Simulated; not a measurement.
An ordered 8-atom cell of Y₃AlN₄ on the wurtzite lattice (Cm) (no longer in that coordination) at its r2SCAN geometry, run in a plane-wave code at 3 levels of theory. All values are calculated for a non-magnetic cell, which may be hypothetical.

The PBE+SOC input:
```yaml
crystal:
  lattice:
    - [6.049699858, -1.8573146299, -0.6019650211]
    - [6.049699858, 1.8573146299, -0.6019650211]
    - [-3.1548663085, 0.0, 5.9158262578]
  atoms:
    - { symbol: Al, position: [0.9914287581, 0.9914287581, 0.3450160462] }
    - { symbol: "Y", position: [0.2873183103, 0.2873183103, 0.9423412256] }
    - { symbol: "N", position: [0.7943738789, 0.7943738789, 0.1378994005] }
    - { symbol: "N", position: [0.0462932568, 0.0462932568, 0.6694215707] }
    - { symbol: "Y", position: [0.5317730899, 0.5317730899, 0.8434697578] }
    - { symbol: "Y", position: [0.7570142038, 0.7570142038, 0.4356625354] }
    - { symbol: "N", position: [0.316005967, 0.316005967, 0.6451343001] }
    - { symbol: "N", position: [0.525792535, 0.525792535, 0.2310551638] }
kpoints:
  mp_grid: { grid: [8, 8, 6] }
  band_path:
    path:
      - [0.0, 0.0, 0.0]
      - [0.2837522727, -0.2837522727, 0.0]
      - [-0.2837522727, -0.7162477273, 0.0]
      - [-0.5, -0.5, 0.0]
      - [0.0, 0.0, -0.5]
      - [0.2497416608, -0.2497416608, -0.5]
      - [0.7502583392, 0.2497416608, -0.5]
      - [0.5, 0.5, -0.5]
      - [0.5, 0.0, -0.5]
      - [0.0, 0.5, 0.5]
    npoints: 1
hamiltonian:
  xc: pbe
scf:
  occupations: { method: fixed }
  n_extra_bands: 12
magnetization:
  noncollinear: true
  spin_orbit: true
output:
  forces: true
  stress: true
  eigenvalues: true
```

Main results, then, where recorded, the levels near the gap in eV from the Fermi energy (columns number the bands from 0), one row a point of the path (Γ, C, C₂, Y₂, M₂, D, D₂, A, L₂, L₂):
```
Crystal: 8 atoms, lattice volume = 125.888 Å³
Symmetry: 2 space group operations + 2 with time reversal
Magnetic group: BNS 8.33 (UNI 40)
```
```
Basis set: ecut = 420 eV, 2461 PW (Γ)
Bands: 68, of which v1, the nominal top of the filled ones, is band 56 counted from 1 (55 counted from 0)
k-points: 114 of 384 (time reversal used)
Free energy (F): -13632.677879 eV
Fermi energy:    8.829182 eV
--- Forces (eV/Å), atoms counted from 1 ---
  atom   1  Al      0.13421      0.00000    -0.05525
  atom   2  Y       0.00417      0.00000      0.00043
  atom   3  N     -0.10842      0.00000    -0.03757
  atom   4  N     -0.03202      0.00000      0.16116
  atom   5  Y     -0.02240      0.00000      0.00476
  atom   6  Y     -0.04207      0.00000    -0.01715
  atom   7  N       0.00601      0.00000    -0.00227
  atom   8  N       0.06054      0.00000    -0.05409
--- Stress (GPa, compression-positive) ---
        1.399032       0.000000       0.040433
        0.000000       1.321789       0.000000
        0.040434       0.000000       1.555229
  P = ⅓ Tr σ = 1.4254 GPa (14.254 kbar)
```
```tsv
band_50	band_51	band_52	band_53	band_54	band_55	band_56	band_57	band_58	band_59	band_60	band_61
-0.937	-0.937	-0.602	-0.602	-0.034	-0.034	1.806	1.806	3.587	3.587	4.025	4.025
-0.882	-0.839	-0.635	-0.584	-0.284	-0.267	2.228	2.254	2.975	2.986	3.959	3.970
-0.882	-0.839	-0.635	-0.584	-0.284	-0.267	2.228	2.254	2.975	2.986	3.959	3.970
-1.039	-1.039	-0.607	-0.607	-0.473	-0.473	2.748	2.748	3.334	3.334	3.842	3.842
-1.020	-1.020	-0.852	-0.852	-0.577	-0.577	2.838	2.838	3.840	3.840	4.122	4.122
-0.648	-0.620	-0.476	-0.474	-0.112	-0.100	2.627	2.633	3.404	3.407	3.648	3.667
-0.648	-0.620	-0.476	-0.474	-0.112	-0.100	2.627	2.633	3.404	3.407	3.648	3.667
-0.956	-0.956	-0.754	-0.754	-0.638	-0.638	3.084	3.084	3.742	3.742	4.196	4.196
-0.582	-0.582	-0.490	-0.490	0.000	0.000	2.727	2.727	3.197	3.197	3.786	3.786
-0.582	-0.582	-0.490	-0.490	0.000	0.000	2.727	2.727	3.197	3.197	3.786	3.786
```

The PBE+SOC gap is indirect, 1.81 eV (L₂ to Γ), below the direct gap of 1.84 eV at Γ.

Question: In the first input these blocks are replaced (the band path and keys that only write files left aside):
```yaml
kpoints:
  mp_grid: { grid: [4, 4, 4] }
hamiltonian:
  xc: hse06
scf:
  occupations: { method: fixed }
  n_extra_bands: 6
```
(magnetization left out)
What comes out?

Answer:
```
Basis set: ecut = 420 eV, 2461 PW (Γ)
Bands: 34, of which v1, the nominal top of the filled ones, is band 28 counted from 1 (27 counted from 0)
k-points: 24 of 64 (time reversal used)
Exchange kernel: α = 0.2500, screened, ω = 0.2079 Å⁻¹, Wigner–Seitz truncation, v(0) = 1039.9228 eV·Å³, q-mesh 4×4×4
hybrid outer 1: dexx = +3.224e-2 eV, tail = 3.53e-5 eV
hybrid outer 2: dexx = +6.830e-7 eV, tail = 1.57e-8 eV, Δε = 1.52e-3 eV, ΔF = 1.77e-3 eV/Å
Free energy (F): -13638.163004 eV
Fermi energy:    8.109963 eV
--- Forces (eV/Å), atoms counted from 1 ---
  atom   1  Al    -0.02432      0.00000      0.01624
  atom   2  Y       0.06511      0.00000      0.03462
  atom   3  N     -0.05049      0.00000    -0.05223
  atom   4  N     -0.00845      0.00000      0.10178
  atom   5  Y     -0.05953      0.00000    -0.13211
  atom   6  Y       0.01767      0.00000      0.04905
  atom   7  N       0.01597      0.00000      0.01938
  atom   8  N       0.04412      0.00000    -0.03682
--- Stress (GPa, compression-positive) ---
       -1.241293       0.000000      -0.093438
        0.000000      -0.960814       0.000000
       -0.093438       0.000000      -1.103189
  P = ⅓ Tr σ = -1.1018 GPa (-11.018 kbar)
```
```tsv
band_25	band_26	band_27	band_28	band_29	band_30
-1.005	-0.612	-0.005	2.820	4.751	5.316
-0.932	-0.615	-0.309	3.281	4.113	5.131
-0.932	-0.615	-0.309	3.281	4.113	5.131
-1.122	-0.616	-0.533	3.835	4.476	5.015
-1.081	-0.891	-0.591	3.930	5.021	5.316
-0.677	-0.518	-0.105	3.700	4.578	4.823
-0.677	-0.518	-0.105	3.700	4.578	4.823
-1.028	-0.759	-0.668	4.210	4.917	5.517
-0.640	-0.500	0.000	3.794	4.345	5.004
-0.640	-0.500	0.000	3.794	4.345	5.004
```
The HSE06 gap is indirect, 2.82 eV (L₂ to Γ), below the direct gap of 2.83 eV at Γ. Least and direct gap differ so little that the kind isn't settled. With the atoms held, the mean pressure is -1.1 GPa (compression positive). The stress of a hybrid is loosely converged here.

PBE0. Against the first input these blocks differ (the band path and keys that only write files left aside):
```yaml
kpoints:
  mp_grid: { grid: [4, 4, 4] }
hamiltonian:
  xc: pbe0
scf:
  occupations: { method: fixed }
  n_extra_bands: 6
```
(magnetization left out)

```
Basis set: ecut = 420 eV, 2461 PW (Γ)
Bands: 34, of which v1, the nominal top of the filled ones, is band 28 counted from 1 (27 counted from 0)
k-points: 24 of 64 (time reversal used)
Exchange kernel: α = 0.2500, full range, Wigner–Seitz truncation, v(0) = 13557.7444 eV·Å³, q-mesh 4×4×4
hybrid outer 1: dexx = +4.688e-2 eV, tail = 7.20e-5 eV
hybrid outer 2: dexx = +2.451e-6 eV, tail = 2.52e-8 eV, Δε = 2.89e-3 eV, ΔF = 1.48e-2 eV/Å
hybrid outer 3: dexx = +1.044e-9 eV, tail = 6.36e-10 eV, Δε = 5.68e-5 eV, ΔF = 9.62e-5 eV/Å
Free energy (F): -13637.878099 eV
Fermi energy:    7.743051 eV
--- Forces (eV/Å), atoms counted from 1 ---
  atom   1  Al    -0.02794      0.00000      0.02288
  atom   2  Y       0.06540      0.00000      0.03308
  atom   3  N     -0.05400      0.00000    -0.05321
  atom   4  N     -0.00360      0.00000      0.09249
  atom   5  Y     -0.05718      0.00000    -0.12524
  atom   6  Y       0.02003      0.00000      0.04963
  atom   7  N       0.00999      0.00000      0.01736
  atom   8  N       0.04727      0.00000    -0.03699
--- Stress (GPa, compression-positive) ---
       -1.210744       0.000000      -0.096071
        0.000000      -0.900441       0.000000
       -0.096069       0.000000      -1.081290
  P = ⅓ Tr σ = -1.0642 GPa (-10.642 kbar)
```
```tsv
band_25	band_26	band_27	band_28	band_29	band_30
-1.022	-0.626	0.000	3.504	5.474	6.058
-0.951	-0.631	-0.318	3.983	4.840	5.861
-0.951	-0.631	-0.318	3.983	4.840	5.861
-1.144	-0.627	-0.546	4.548	5.203	5.736
-1.104	-0.906	-0.602	4.640	5.753	6.043
-0.693	-0.530	-0.116	4.412	5.307	5.550
-0.693	-0.530	-0.116	4.412	5.307	5.550
-1.047	-0.768	-0.683	4.929	5.651	6.263
-0.659	-0.511	-0.007	4.509	5.071	5.741
-0.659	-0.511	-0.007	4.509	5.071	5.741
```

With PBE0 the gap is 3.50 eV and direct, at Γ. The mean pressure at these positions is -1.1 GPa, compression counted positive. The stress of a hybrid is loosely converged here.

Small level splittings and stresses of the hybrids carry the error of their coarser meshes.

Totals of different functionals, or with and without spin-orbit coupling, can't be compared.

Only the levels marked +SOC include spin-orbit coupling.

The meshes of the hybrids are coarse, so their gaps aren't converged to the digits shown.

Run times: 6 timed runs behind this (inputs of 8 atoms) took 13 to 74 s of wall time each (median 49 s), on 2 threads of AMD EPYC 7R13 (Zen 3), plus one NVIDIA H100 GPU for 3 of the runs. Of these: PBE band structure, 21 s on 2 threads; HSE06 single point, 44 s on one NVIDIA H100 GPU, with 2 threads; PBE0 single point, 53 s on one NVIDIA H100 GPU, with 2 threads; PBE relaxation, 73 s on 2 threads; r2SCAN relaxation, 74 s on 2 threads. Launch command of the longest: `dft run input.yaml --threads 2 --pin off --max-ram 20275MiB --backend cpu --events-out ev --progress --plain --runs-dir out`. The times give a sense of scale, and aren't a controlled comparison. The hosts were shared, so the times are rough. The program was a development build.
